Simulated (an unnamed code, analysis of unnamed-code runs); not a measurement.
# Al-H pair in Si: local vibrational mode against experiment

Aim: the local vibrational mode of the Al-H pair in Si, to be set beside the measurement. Set-up: PBE, 64-site cell, PBE lattice, 420 eV, k: the single point 1/4 1/4 1/4. The model is a cell of 64 host atoms with Al put on another atom's site and H put in between. The frequencies come from force constants among the defect atom and its neighbours, with the masses of the isotopes named. A local or semilocal functional is the cheapest first rung.

Measured beforehand: Si-H stretch, 1H: 2201 cm⁻¹, by IR absorption (quoted in “Local vibrational modes of impurities in silicon”, 2008, M.D. McCluskey, quoting earlier work (1987)). The calculation is set beside it at the end.

Calculated with the unnamed code; plane-wave PAW DFT, PBE; relaxation of all atoms of a defect supercell.

## 1. The starting structure

The cell holds 65 atoms: 63 Si, 1 Al and 1 H. Cell: a = 10.940 Å, b = 10.940 Å, c = 10.940 Å, α = 90.0°, β = 90.0°, γ = 90.0°. It derives from Si (space group Fd-3m). Nearest the centre at fractional (0.346, 0.346, 0.346): H65 at 0.55 Å, Al8 at 1.00 Å, Si4 at 2.06 Å, Si49 at 2.61 Å, Si42 at 2.61 Å, Si27 at 2.61 Å, Si5 at 3.43 Å, Si6 at 3.43 Å.

The host's primitive cell comes from a first run (plane-wave PAW DFT, PBE; relaxation of the host's cell and atoms): vectors of 3.868, 3.868 and 3.868 Å. That is 20.46 Å³ an atom, 2.2 % over the diffraction cell's volume. The supercell is built on it.

## 2. Relaxation, charge 0

Every later number rests on the structure around the defect, so the atoms are relaxed at the host's lattice first.

File relax/input.yaml:

```yaml
relax:
  f_tol: 0.01
  max_steps: 80
  random_displacement: { amplitude: 0.02, seed: 733 }
crystal:
  lattice:
    - [10.93956648, 0.0, 0.0]
    - [0.0, 10.93956648, 0.0]
    - [0.0, 0.0, 10.93956648]
  atoms:
    - { symbol: Si, position: [0.0, 0.0, 0.25] }
    - { symbol: Si, position: [0.0, 0.25, 0.0] }
    - { symbol: Si, position: [0.25, 0.0, 0.0] }
    - { symbol: Si, position: [0.236809349, 0.236809349, 0.236809349] }
    - { symbol: Si, position: [0.125, 0.125, 0.375] }
    - { symbol: Si, position: [0.125, 0.375, 0.125] }
    - { symbol: Si, position: [0.375, 0.125, 0.125] }
    - { symbol: Al, position: [0.398748656, 0.398748656, 0.398748656] }
    - { symbol: Si, position: [0.0, 0.0, 0.75] }
    - { symbol: Si, position: [0.0, 0.25, 0.5] }
    - { symbol: Si, position: [0.25, 0.0, 0.5] }
    - { symbol: Si, position: [0.25, 0.25, 0.75] }
    - { symbol: Si, position: [0.125, 0.125, 0.875] }
    - { symbol: Si, position: [0.125, 0.375, 0.625] }
    - { symbol: Si, position: [0.375, 0.125, 0.625] }
    - { symbol: Si, position: [0.375, 0.375, 0.875] }
    - { symbol: Si, position: [0.0, 0.5, 0.25] }
    - { symbol: Si, position: [0.0, 0.75, 0.0] }
    - { symbol: Si, position: [0.25, 0.5, 0.0] }
    - { symbol: Si, position: [0.25, 0.75, 0.25] }
    - { symbol: Si, position: [0.125, 0.625, 0.375] }
    - { symbol: Si, position: [0.125, 0.875, 0.125] }
    - { symbol: Si, position: [0.375, 0.625, 0.125] }
    - { symbol: Si, position: [0.375, 0.875, 0.375] }
    - { symbol: Si, position: [0.0, 0.5, 0.75] }
    - { symbol: Si, position: [0.0, 0.75, 0.5] }
    - { symbol: Si, position: [0.25, 0.5, 0.5] }
    - { symbol: Si, position: [0.25, 0.75, 0.75] }
    - { symbol: Si, position: [0.125, 0.625, 0.875] }
    - { symbol: Si, position: [0.125, 0.875, 0.625] }
    - { symbol: Si, position: [0.375, 0.625, 0.625] }
    - { symbol: Si, position: [0.375, 0.875, 0.875] }
    - { symbol: Si, position: [0.5, 0.0, 0.25] }
    - { symbol: Si, position: [0.5, 0.25, 0.0] }
    - { symbol: Si, position: [0.75, 0.0, 0.0] }
    - { symbol: Si, position: [0.75, 0.25, 0.25] }
    - { symbol: Si, position: [0.625, 0.125, 0.375] }
    - { symbol: Si, position: [0.625, 0.375, 0.125] }
    - { symbol: Si, position: [0.875, 0.125, 0.125] }
    - { symbol: Si, position: [0.875, 0.375, 0.375] }
    - { symbol: Si, position: [0.5, 0.0, 0.75] }
    - { symbol: Si, position: [0.5, 0.25, 0.5] }
    - { symbol: Si, position: [0.75, 0.0, 0.5] }
    - { symbol: Si, position: [0.75, 0.25, 0.75] }
    - { symbol: Si, position: [0.625, 0.125, 0.875] }
    - { symbol: Si, position: [0.625, 0.375, 0.625] }
    - { symbol: Si, position: [0.875, 0.125, 0.625] }
    - { symbol: Si, position: [0.875, 0.375, 0.875] }
    - { symbol: Si, position: [0.5, 0.5, 0.25] }
    - { symbol: Si, position: [0.5, 0.75, 0.0] }
    - { symbol: Si, position: [0.75, 0.5, 0.0] }
    - { symbol: Si, position: [0.75, 0.75, 0.25] }
    - { symbol: Si, position: [0.625, 0.625, 0.375] }
    - { symbol: Si, position: [0.625, 0.875, 0.125] }
    - { symbol: Si, position: [0.875, 0.625, 0.125] }
    - { symbol: Si, position: [0.875, 0.875, 0.375] }
    - { symbol: Si, position: [0.5, 0.5, 0.75] }
    - { symbol: Si, position: [0.5, 0.75, 0.5] }
    - { symbol: Si, position: [0.75, 0.5, 0.5] }
    - { symbol: Si, position: [0.75, 0.75, 0.75] }
    - { symbol: Si, position: [0.625, 0.625, 0.875] }
    - { symbol: Si, position: [0.625, 0.875, 0.625] }
    - { symbol: Si, position: [0.875, 0.625, 0.625] }
    - { symbol: Si, position: [0.875, 0.875, 0.875] }
    - { symbol: H, position: [0.316442, 0.316442, 0.316442] }
basis:
  ecutwfc: 420
  xc_grid: 2
hamiltonian:
  xc: pbe
kpoints:
  mp_grid: { grid: [1, 1, 1], shift: [0.25, 0.25, 0.25] }
scf:
  occupations: { method: fermi_dirac, width: 0.01 }
  max_iter: 120
output:
  forces: true
checkpoint:
  write: "../relax.run"
  compress: false
  write_wavefunctions: true
  write_every: 100000
```

Run with:

```sh
> dft run input.yaml --threads 2 --pin off --max-ram 4710MiB --backend cpu --events-out ev --progress --plain --runs-dir out
```

Numbers of over 12 decimals in the logs are rounded to 6 here.

Log:

```text
[... repeated set-up lines and file paths are left out, and long positions are rounded to six places ...]
Engine: dft, aarch64-unknown-linux-gnu
Pseudopotentials: kind: paw
Pseudopotential: Si, paw, valence charge 4, recommended cutoff 420 eV (normal), Si.paw
Pseudopotential: Al, paw, valence charge 3, recommended cutoff 420 eV (normal), Al.paw
Pseudopotential: H, paw, valence charge 1, recommended cutoff 420 eV (normal), H.paw
Functional definition: PBE
  parameter kappa = 0.804
  parameter beta = 0.066725
  exchange = pbe_x(kappa = kappa, mu = beta*pi^2/3)
  correlation = pbe_c(beta = beta)
Crystal: 65 atoms, lattice volume = 1309.183 Å³
Basis set: ecut = 420 eV, 25677 PW (Γ), exchange–correlation on 150×150×150 points (8 copies of the dense FFT grid, shifted against one another)
Bands: 193, of which v1, the nominal top of the filled ones, is band 128 counted from 1 (127 counted from 0)
Symmetry: 1 space group operations
k-points: 1
Non-local potential: Si, projectors of the file, l = 0: 2, l = 1: 2, l = 2: 2
Non-local potential: Al, projectors of the file, l = 0: 2, l = 1: 2, l = 2: 1
Non-local potential: H, projectors of the file, l = 0: 2, l = 1: 1
PAW form: soft (Blöchl's): semilocal exchange-correlation on the pseudo side does not see the compensation charge
PAW one-centre angular grid: Si, 110 points (default); XC on 64 Gauss nodes
PAW one-centre angular grid: Al, 110 points (default); XC on 64 Gauss nodes
PAW one-centre angular grid: H, 110 points (default); XC on 64 Gauss nodes
Initial density: superposition of atomic densities (neutral atoms: chi_scale 0, normalization atom), corrected by the library's trained network
Initial wavefunctions: pseudopotential atomic-orbital guess
Functional: x = pbe(κ = 0.804, μ = 0.219515), c = pbe(β = 0.066725)
SCF iter   1: F=—  HF=-40607.348110 eV  |F-HF|=—  |Δ(HF+E_count)|=         —  Δρ=2.78e-3  dr2=1.12e-1  ethr=1.77e-3  ⟨swp⟩=6.0  Hψ=888  notcnv=0  defer=43
preconditioner: auto → Resta (q_TF=auto, 2.079 Å⁻¹)  ε∞=5.4  [insulator: Δε(μ)=1.100 eV  Ē_g=7.808 eV  σ=0.010 eV  W_gap=1.00  n_scr=202 (ndim 8)  ℏωp=16.4 eV  f_vac=0.000  D(μ)=0.00/eV (n_scr^D=0)  ε∞_Penn≈5.4]
SCF iter   2: F=—  HF=-40607.344941 eV  |F-HF|=—  |Δ(HF+E_count)|=   3.17e-3  Δρ=1.59e-3  dr2=2.93e-2  ethr=4.38e-5  ⟨swp⟩=2.0  Hψ=224  notcnv=0  defer=58
SCF iter   3: F=—  HF=-40607.345108 eV  |F-HF|=—  |Δ(HF+E_count)|=   1.67e-4  Δρ=2.53e-4  dr2=1.39e-3  ethr=1.14e-5  ⟨swp⟩=3.0  Hψ=238  notcnv=0  defer=58
SCF iter   4: F=—  HF=-40607.344638 eV  |F-HF|=—  |Δ(HF+E_count)|=   4.69e-4  Δρ=6.00e-5  dr2=7.39e-5  ethr=5.43e-7  ⟨swp⟩=2.0  Hψ=194  notcnv=0  defer=58
SCF iter   5: F=—  HF=-40607.344693 eV  |F-HF|=—  |Δ(HF+E_count)|=   5.47e-5  Δρ=1.71e-5  dr2=8.48e-6  ethr=2.89e-8  ⟨swp⟩=2.0  Hψ=252  notcnv=0  defer=58
SCF iter   6: F=-40607.344697 eV  HF=-40607.344697 eV  |F-HF|=1.14e-7  |Δ(HF+E_count)|=   3.78e-6  Δρ=3.79e-6  dr2=2.51e-7  ethr=9.77e-10  ⟨swp⟩=4.0  Hψ=527  notcnv=0
SCF 1 converged in 6 iterations: F = -40607.344697 eV  dr2 = 2.51e-7
  greatest PAW one-centre occupation: 0.646 electrons in one spin orbital (limit 2), on the Si atom at site 3 (counted from 0), in its partial waves of l = 0
relax step   1: F+E_penalty+E_count = -40607.34469691 eV  Δ(F+E_penalty+E_count) = +0.000e0 eV  max|allowed force component| = 1.331e0 eV/Å  Δτ_max = 0.0000 Å  (6 SCF iters, dr2 threshold 2.50e-6 eV, accepted)
[... the SCF cycles and remarks between the steps are left out from here to the last step ...]
relax step   2: F+E_penalty+E_count = -40607.96248975 eV  Δ(F+E_penalty+E_count) = -6.178e-1 eV  max|allowed force component| = 2.636e-1 eV/Å  Δτ_max = 0.1057 Å  (5 SCF iters, dr2 threshold 1.00e-4 eV, accepted)
relax step   3: F+E_penalty+E_count = -40608.00336028 eV  Δ(F+E_penalty+E_count) = -4.087e-2 eV  max|allowed force component| = 7.487e-2 eV/Å  Δτ_max = 0.0271 Å  (5 SCF iters, dr2 threshold 4.34e-6 eV, accepted)
relax step   4: F+E_penalty+E_count = -40608.00501343 eV  Δ(F+E_penalty+E_count) = -1.653e-3 eV  max|allowed force component| = 2.344e-2 eV/Å  Δτ_max = 0.0161 Å  (4 SCF iters, dr2 threshold 3.50e-7 eV, accepted)
relax step   5: F+E_penalty+E_count = -40608.00525877 eV  Δ(F+E_penalty+E_count) = -2.453e-4 eV  max|allowed force component| = 9.035e-3 eV/Å  Δτ_max = 0.0094 Å  (4 SCF iters, accepted)
relax step   6: F+E_penalty+E_count = -40608.00528672 eV  Δ(F+E_penalty+E_count) = -2.796e-5 eV  max|allowed force component| = 4.633e-3 eV/Å  Δτ_max = 0.0022 Å  (3 SCF iters, accepted)
relax step   7: F+E_penalty+E_count = -40608.00533137 eV  Δ(F+E_penalty+E_count) = -4.464e-5 eV  max|allowed force component| = 9.787e-3 eV/Å  Δτ_max = 0.0070 Å  (4 SCF iters, accepted)
relax step   8: F+E_penalty+E_count = -40608.00824824 eV  Δ(F+E_penalty+E_count) = -2.917e-3 eV  max|allowed force component| = 8.565e-2 eV/Å  Δτ_max = 0.1959 Å  (7 SCF iters, accepted)
relax step   9: F+E_penalty+E_count = -40608.01053689 eV  Δ(F+E_penalty+E_count) = -2.289e-3 eV  max|allowed force component| = 1.752e-1 eV/Å  Δτ_max = 0.1945 Å  (5 SCF iters, dr2 threshold 7.34e-6 eV, accepted)
relax step  10: F+E_penalty+E_count = -40607.97051536 eV  Δ(F+E_penalty+E_count) = +4.002e-2 eV  max|allowed force component| = 3.717e-1 eV/Å  Δτ_max = 0.2000 Å  (5 SCF iters, dr2 threshold 3.07e-5 eV, rejected (line search))
relax step  11: F+E_penalty+E_count = -40608.02943845 eV  Δ(F+E_penalty+E_count) = -1.890e-2 eV  max|allowed force component| = 2.602e-2 eV/Å  Δτ_max = 0.0976 Å  (7 SCF iters, accepted)
relax step  12: F+E_penalty+E_count = -40608.03327481 eV  Δ(F+E_penalty+E_count) = -3.836e-3 eV  max|allowed force component| = 3.781e-2 eV/Å  Δτ_max = 0.0980 Å  (6 SCF iters, accepted)
relax step  13: F+E_penalty+E_count = -40608.03650118 eV  Δ(F+E_penalty+E_count) = -3.226e-3 eV  max|allowed force component| = 5.740e-2 eV/Å  Δτ_max = 0.1436 Å  (6 SCF iters, accepted)
relax step  14: F+E_penalty+E_count = -40608.03914596 eV  Δ(F+E_penalty+E_count) = -2.645e-3 eV  max|allowed force component| = 6.787e-2 eV/Å  Δτ_max = 0.1262 Å  (5 SCF iters, dr2 threshold 3.29e-6 eV, accepted)
relax step  15: F+E_penalty+E_count = -40608.04110729 eV  Δ(F+E_penalty+E_count) = -1.961e-3 eV  max|allowed force component| = 2.429e-2 eV/Å  Δτ_max = 0.0423 Å  (4 SCF iters, dr2 threshold 4.61e-6 eV, accepted)
SCF iter   1: F=—  HF=-40608.042000 eV  |F-HF|=—  |Δ(HF+E_count)|=         —  Δρ=2.01e-4  dr2=3.76e-4  ethr=1.36e-6  ⟨swp⟩=5.0  Hψ=450  notcnv=0  defer=58
SCF iter   2: F=—  HF=-40608.041983 eV  |F-HF|=—  |Δ(HF+E_count)|=   1.72e-5  Δρ=1.10e-4  dr2=1.06e-4  ethr=1.47e-7  ⟨swp⟩=1.0  Hψ=222  notcnv=0  defer=58
SCF iter   3: F=—  HF=-40608.041986 eV  |F-HF|=—  |Δ(HF+E_count)|=   3.66e-6  Δρ=8.71e-6  dr2=1.11e-6  ethr=4.14e-8  ⟨swp⟩=2.0  Hψ=252  notcnv=0  defer=58
SCF iter   4: F=—  HF=-40608.041263 eV  |F-HF|=—  |Δ(HF+E_count)|=   7.24e-4  Δρ=3.01e-6  dr2=1.52e-7  ethr=3.91e-11  ⟨swp⟩=5.0  Hψ=655  notcnv=0
SCF iter   5: F=-40608.041263 eV  HF=-40608.041263 eV  |F-HF|=1.38e-9  |Δ(HF+E_count)|=   5.92e-8  Δρ=7.75e-7  dr2=1.86e-8  ethr=3.91e-11  ⟨swp⟩=4.0  Hψ=513  notcnv=0
SCF 16 converged in 5 iterations: F = -40608.041263 eV  dr2 = 1.86e-8
relax step  16: F+E_penalty+E_count = -40608.04126273 eV  Δ(F+E_penalty+E_count) = -1.554e-4 eV  max|allowed force component| = 8.322e-3 eV/Å  Δτ_max = 0.0131 Å  (5 SCF iters, accepted)
NSCF: frozen V_eff on 1 k-points
the band table was solved once a step of the walk had ended and its energy, with any forces and stress, was formed, with the checks that follow a solve (1008 applications of the Hamiltonian). They found nothing against the state; [...]
SCF converged after 5 iterations
Free energy (F): -40608.041263 eV
Harris-Foulkes:  -40608.041263 eV  (|F-HF|=1.38e-9)
Internal energy: -40608.041263 eV  (E = F + TS)
E sigma→0 (E₀):  -40608.041263 eV
Fermi energy:    6.337917 eV
--- Per-component energies (eV) ---
  E_band       = 256.436414
  E_kinetic    = 2568.331748
  E_local      = -1804.720021  (includes V_loc(G=0)·N_el)
  E_nonlocal   = 1645.458761
  E_hartree    = 493.019372
  E_xc         = -3520.148748
  E_vxc        = -2978.216095  (∫ρ·V_xc dr)
  E_paw        = -32773.303604  (= ΣΔE_a)
  E_vpaw       = -160.455718  (= ΣTr[D̂ρ^β])
  E_aug_tail   = -0.000880  (compensation charges beyond the density's cutoff)
  E_ewald      = -7216.677891
  E_smearing   = -0.000000  (= −TS)
  E_closure    = -0.000000  (closes the sum)
  Σ components = -40608.041263   (vs F -40608.041263, Δ=0.00e0)
--- Forces (eV/Å), atoms counted from 1 ---
  atom   1  Si    -0.00466939    -0.00129061     0.00727525
  atom   2  Si    -0.00013218     0.00226343    -0.00007663
  [... 1 atom left out ...]
  atom   4  Si     0.00296137     0.00626263     0.00245786
  atom   5  Si    -0.00098440    -0.00194600    -0.00330607
  atom   6  Si     0.00226067     0.00217335    -0.00150245
  atom   7  Si    -0.00261756    -0.00158312     0.00024944
  atom   8  Al    -0.00055916     0.00094519     0.00400264
  [... 14 atoms left out ...]
  atom  23  Si     0.00191911     0.00158873    -0.00211087
  [... 3 atoms left out ...]
  atom  27  Si     0.00646478    -0.00626557    -0.00475405
  [... 14 atoms left out ...]
  atom  42  Si    -0.00209226     0.00832232    -0.00401872
  [... 6 atoms left out ...]
  atom  49  Si    -0.00799774    -0.00794662     0.00122940
  [... 15 atoms left out ...]
  atom  65  H     -0.00233100    -0.00517452    -0.00337646
  max |Σ_I F_I| component: 1.31e-5 eV/Å
--- Band table (eV) ---
  k-point 0: bands = ["-5.6325", "-5.1127", "-5.1087", "-5.0913", [... 185 left out ...] "10.1052", "10.1474", "10.1960", "10.2495"]
--- Relaxed structure (16 steps of the walk, 15 accepted, 0 SCFs on fresh bases) ---
  F+E_penalty+E_count = -40608.04126273 eV   max|allowed force component| = 8.322e-3 eV/Å
  atoms:
    - { symbol: Si, position: [-0.002433, -0.003774, 0.248677] }
    - { symbol: Si, position: [-0.002597, 0.248536, -0.003775] }
    [... 1 atom left out ...]
    - { symbol: Si, position: [0.233937, 0.235956, 0.236121] }
    - { symbol: Si, position: [0.120123, 0.118662, 0.375227] }
    - { symbol: Si, position: [0.119987, 0.374904, 0.118682] }
    - { symbol: Si, position: [0.381315, 0.125780, 0.125877] }
    - { symbol: Al, position: [0.398753, 0.391675, 0.391808] }
    [... 14 atoms left out ...]
    - { symbol: Si, position: [0.375686, 0.626659, 0.122308] }
    [... 3 atoms left out ...]
    - { symbol: Si, position: [0.249147, 0.507078, 0.507149] }
    [... 14 atoms left out ...]
    - { symbol: Si, position: [0.506592, 0.240077, 0.505261] }
    [... 6 atoms left out ...]
    - { symbol: Si, position: [0.506753, 0.505226, 0.240382] }
    [... 15 atoms left out ...]
    - { symbol: H, position: [0.264577, 0.334484, 0.333459] }
```

Elapsed: 4.7 min, on 2 threads of Arm Neoverse V1, shared host; peak memory 1.6 GiB; 9.2 min of CPU time.

(Part 1 of 2 ends here.)

[Logs are printed without paths, hosts, clocks, repeated set-up lines and the standing remarks that a program may print on its own settings, such as how far it seeks lower states.]

[Hosts, paths, dates, database ids (printed as entryN), source tags and the programs' standing remarks are cut or masked in the printed files.]

[For some hosts the program warned that the k-mesh of the response run may be too coarse for force constants and the static dielectric constant; such warnings are not shown here.]
